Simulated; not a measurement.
## A strain series on TlBr (CsCl type): isotropic on every length

TlBr (CsCl type), relaxed with r2SCAN, then strained (isotropic on every length; changes of length per length, axes as in the cell below) with the atoms relaxed again within the symmetry that is left. Space group Pm-3m (No. 221), cubic; conventional cell a = 3.995 Å, 31.88 Å³ an atom. Tl has 8 Br at 3.46 Å; Br has 8 Tl at 3.46 Å. The values are computed, spin-unpolarised, and not measurements.

```
CELL_PARAMETERS angstrom
3.99491 0.00000 0.00000
0.00000 3.99491 0.00000
0.00000 0.00000 3.99491
ATOMIC_POSITIONS crystal
Tl 0.00000 0.00000 0.00000
Br 0.50000 0.50000 0.50000
```

Gaps are the least over each mesh (PBE 6×6×6, r2SCAN 6×6×6, HSE06 4×4×4 when unstrained) and the special points, which keep their unstrained names; stress is the change from the unstrained cell, compression positive.

```tsv
strain (%)	gap, PBE (eV)	gap, r2SCAN (eV)	gap, HSE06 (eV)	edges, HSE06	mean stress, r2SCAN (GPa)	energy rise, r2SCAN (meV/atom)
-0.96	1.807	2.250	2.488	X	+0.77	2.3
-0.84	1.817	2.260	2.500	X	+0.67	1.8
0.0	1.885	2.325	2.581	X	0.00	0.0
+1.38	1.988	2.424	–	–	-0.92	3.7
```

Question: Estimate the row for a strain of -5.1 %.

Answer:
```tsv
strain (%)	gap, PBE (eV)	gap, r2SCAN (eV)	gap, HSE06 (eV)	edges, HSE06	mean stress, r2SCAN (GPa)	energy rise, r2SCAN (meV/atom)
-5.1	1.410	1.777	1.988	X → R	+5.79	72.6
```

With HSE06 the edges change from X → R (indirect) to X (direct) between -5.1 and -0.96 %. With r2SCAN the edges change from X → R (indirect) to X (direct) between -5.1 and -0.96 %.

Spin-orbit coupling is left out; in compounds of Pb, Bi, Tl or Hg it can lower a gap by up to about 1 eV, split its edges or invert the bands.

The meshes of the hybrids are coarse, so their gaps aren't converged to the digits shown.

Wall times with 2 atoms in the input: PBE band structure, 1.5 s on 2 threads; PBE single point (4 runs), 0.6 to 6.6 s each on 4 threads; r2SCAN single point (5 runs), 1.2 to 12 s each on 2 to 4 threads; r2SCAN relaxation, 6.1 s on 2 threads; PBE relaxation, 8.4 s on 2 threads; HSE06 single point (4 runs), 13 to 63 s each on 2 to 4 threads. They ran on Arm Neoverse V1 (where recorded). Each time covers all that its run computed. Some hosts were shared, so the times are rough. The program was a development build.
